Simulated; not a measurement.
Computed with DFT PBE, scalar-relativistic, plane waves, PAW. All cells share a 420 eV cutoff and Γ-centred k meshes spaced at most about 0.3 Å⁻¹ (about 0.25 or finer for metals, 2π included). No spin polarisation.

Temperature and zero-point effects are left out.

Question: Which of these relaxed structures of TiBMoC₂ is the lowest in energy?
1. Space group I-4m2 (No. 119), tetragonal, a = 3.098 Å, c = 9.694 Å. Around Ti lie 8 C at 2.31 Å, 4 B at 2.88 Å and 4 Mo at 2.88 Å; B is surrounded by 4 Mo at 2.19 Å and 4 C at 2.29 Å; Mo is surrounded by 4 B at 2.19 Å, 4 C at 2.29 Å and 4 Ti at 2.88 Å; C has 1 C at 1.47 Å, 2 B at 2.29 Å, 2 Mo at 2.29 Å and 4 Ti at 2.31 Å.
2. Space group Pmm2 (No. 25), orthorhombic, a = 2.937 Å, b = 4.821 Å, c = 5.998 Å. Ti has 4 C at 2.18 Å, 2 B at 2.19 Å, 1 Mo at 2.74 Å, 2 Ti at 2.94 Å and 1 Mo at 3.25 Å; B is surrounded by 2 Ti at 2.19 Å and 2 Mo at 2.19 Å; Mo is surrounded by 4 C at 2.12 Å, 2 B at 2.19 Å, 1 Ti at 2.74 Å, 2 Mo at 2.94 Å and 1 Ti at 3.25 Å; around C lie 1 C at 1.51 Å, 2 Mo at 2.12 Å and 2 Ti at 2.18 Å.
3. Space group P6mm (No. 183), hexagonal, a = 2.611 Å, c = 10.139 Å. Around Ti lie 6 C at 2.45 Å, 1 Mo at 2.59 Å and 6 Ti at 2.61 Å; B has 1 Mo at 2.18 Å and 6 B at 2.61 Å; Mo has 1 B at 2.18 Å, 1 Ti at 2.59 Å and 6 Mo at 2.61 Å; C is surrounded by 3 C at 1.51 Å and 3 Ti at 2.45 Å.

Answer: 1. The next of these, cell 2, lies 0.71 eV/atom higher. Cell 1 holds C–C pairs (shortest 1.47 Å); cell 2 holds C–C pairs (shortest 1.51 Å); cell 3 holds C–C nets (shortest 1.51 Å). All come from invented guesses. The lowest form computed isn't among them: it has space group P3m1 (No. 156), 10.3 Å³/atom and lies 12 meV/atom below the best shown. Even the lowest of the cells shown lies +0.14 eV/atom against the elements.

No dispersion correction is applied, so the spacing and binding between layers, chains or molecules are poorly described (Pmm2, P6mm), and this can change margins and order among such cells. Cells relaxed within their symmetry can be saddle points. Some candidate types were left out of the draw beforehand, so a known form may be missing.
